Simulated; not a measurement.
input.yaml

```yaml
crystal:
  lattice:
    - [0.0, 2.7586482326, 2.7586482326]
    - [2.7586482326, 0.0, 2.7586482326]
    - [2.7586482326, 2.7586482326, 0.0]
  atoms:
    - { symbol: Ga, position: [0.125, 0.125, 0.125] }
    - { symbol: Ga, position: [0.875, 0.875, 0.875] }
hamiltonian:
  xc: pbesol
  pseudopotentials:
    kind: paw
    paw:
      Ga: "pseudopotentials/Ga.paw"
basis:
  ecutwfc: 420
  fft_grid_basis: typed
kpoints:
  mp_grid: { grid: [11, 11, 11], shift: [0, 0, 0] }
magnetization:
  spin_polarized: false
scf:
  occupations: { method: fermi_dirac, width: 0.1 }
  lower_state_search: "off"
output:
  stress: true
  write_density: true
  write_potential: true
  elf: true
  volumetric_format: npy
```

Output

```
Warning: the record states the generating functional pbe (its physics header spells it `PBE`), which answers neither for hamiltonian.xc's functional nor for the pbesol family's — results may be inconsistent (PPs are generated against a specific XC)
Engine: dft, aarch64-unknown-linux-gnu
Pseudopotentials: kind: paw
Pseudopotential: Ga, paw, valence charge 13, recommended cutoff 420 eV (normal) 
Functional definition: PBEsol
  exchange = pbesol_x
  correlation = pbesol_c
Crystal: 2 atoms, lattice volume = 41.987 Å³
Basis set: ecut = 420 eV, 869 PW (Γ)
Bands: 17, of which v1, the nominal top of the filled ones, is band 13 counted from 1 (12 counted from 0)
Symmetry: 48 space group operations
Space group: Fd-3m (ITA 227), of the structure as read, at distance tolerance 3.5e-5 Å
k-points: 56 of 1331
Non-local potential: Ga, projectors of the file, l = 0: 2, l = 1: 2, l = 2: 3, l = 3: 1
PAW form: soft (Blöchl's): semilocal exchange-correlation on the pseudo side does not see the compensation charge
PAW frozen core: Ga, regenerated for the run's functional, and the local potential with it (the file was generated under x = pbe(κ = 0.804, μ = 0.2195149727645171), c = pbe(β = 0.06672455060314922))
PAW one-centre angular grid: Ga, 590 points (default); XC on 64 Gauss nodes
Initial density: superposition of atomic densities (neutral atoms: chi_scale 0, normalization atom), corrected by the library's trained network
Initial wavefunctions: pseudopotential atomic-orbital guess
Functional: x = pbesol(κ = 0.804, μ = 0.12345679012345678), c = pbesol(β = 0.046)
SCF iter   1: F=—  HF=-7485.629892 eV  |F-HF|=—  |Δ(HF+E_count)|=         —  Δρ=2.05e-3  dr2=1.00e-3  ethr=1.77e-3  ⟨swp⟩=5.2  Hψ=4494  notcnv=0
SCF iter   2: F=—  HF=-7485.631043 eV  |F-HF|=—  |Δ(HF+E_count)|=   1.15e-3  Δρ=1.07e-3  dr2=2.52e-4  ethr=3.86e-6  ⟨swp⟩=2.0  Hψ=2132  notcnv=0
SCF iter   3: F=—  HF=-7485.630649 eV  |F-HF|=—  |Δ(HF+E_count)|=   3.94e-4  Δρ=5.67e-4  dr2=1.05e-4  ethr=9.71e-7  ⟨swp⟩=2.0  Hψ=1672  notcnv=0
SCF iter   4: F=—  HF=-7485.630721 eV  |F-HF|=—  |Δ(HF+E_count)|=   7.18e-5  Δρ=1.27e-4  dr2=1.05e-5  ethr=4.02e-7  ⟨swp⟩=3.0  Hψ=1687  notcnv=0
SCF iter   5: F=—  HF=-7485.630718 eV  |F-HF|=—  |Δ(HF+E_count)|=   3.24e-6  Δρ=3.25e-5  dr2=8.62e-7  ethr=4.05e-8  ⟨swp⟩=2.0  Hψ=1108  notcnv=0
SCF iter   6: F=-7485.630718 eV  HF=-7485.630718 eV  |F-HF|=2.26e-9  |Δ(HF+E_count)|=   1.15e-7  Δρ=3.73e-6  dr2=6.79e-9  ethr=3.85e-10  ⟨swp⟩=6.1  Hψ=6113  notcnv=0
SCF 1 converged in 6 iterations: F = -7485.630718 eV  dr2 = 6.79e-9
SCF converged after 6 iterations
Free energy (F): -7485.630718 eV
Harris-Foulkes:  -7485.630718 eV  (|F-HF|=2.26e-9)
Internal energy: -7485.595827 eV  (E = F + TS)
E sigma→0 (E₀):  -7485.613272 eV
Entropy (-TS):   -0.034890 eV (-17.445 meV/atom)
Fermi energy:    7.484094 eV
--- Per-component energies (eV) ---
  E_band       = -122.275046
  E_kinetic    = 232.664994
  E_local      = -4045.174758  (includes V_loc(G=0)·N_el)
  E_nonlocal   = 844.765751
  E_hartree    = 1885.204813
  E_xc         = -139.197587
  E_vxc        = -118.619169  (∫ρ·V_xc dr)
  E_paw        = -3889.604248  (= ΣΔE_a)
  E_vpaw       = -806.325886  (= ΣTr[D̂ρ^β])
  E_aug_tail   = -0.000219  (compensation charges beyond the density's cutoff)
  E_ewald      = -2375.980529
  E_core_change = 1.725956  (= ΣΔE_core)
  E_smearing   = -0.034890  (= −TS)
  E_closure    = -0.000000  (closes the sum)
  Σ components = -7485.630718   (vs F -7485.630718, Δ=0.00e0)
--- Stress (GPa, compression-positive) ---
        7.611428       0.000000       0.000000
        0.000000       7.611428       0.000000
       -0.000000       0.000000       7.611428
  P = ⅓ Tr σ = 7.6114 GPa (76.114 kbar)
--- Band table (eV; the first three rows and the last of 56) ---
  k-point 0: bands = ["-7.4036", "-7.4036", "-7.4036", "-7.3471", "-7.3471", "-6.8880", "-6.8880", "-6.8880", "-6.7870", "-6.7870", "-2.8703", "10.8204", "10.8204", "10.8204", "12.8442", "12.8442", "12.8442"]
  k-point 1: bands = ["-7.4176", "-7.4176", "-7.4014", "-7.3276", "-7.3276", "-6.8945", "-6.8945", "-6.8936", "-6.7824", "-6.7824", "-2.7522", "9.3953", "10.5286", "10.5286", "12.6524", "13.2039", "13.2039"]
  k-point 2: bands = ["-7.4357", "-7.4357", "-7.3953", "-7.2959", "-7.2959", "-6.9089", "-6.9072", "-6.9072", "-6.7737", "-6.7737", "-2.4001", "7.3448", "10.0052", "10.0052", "12.2287", "13.8042", "13.8042"]
  k-point 55: bands = ["-7.5065", "-7.4936", "-7.2608", "-7.1937", "-7.1186", "-7.0694", "-7.0435", "-6.9850", "-6.7075", "-6.6959", "1.5185", "2.2983", "5.2974", "6.1493", "13.4983", "15.0268", "15.6872"]
```

The PBEsol equation of state behind this (2 atoms in its input) needed 1.5 s (wall time) on 2 threads of Arm Neoverse V1. The host was shared with other jobs. The program was a development build.
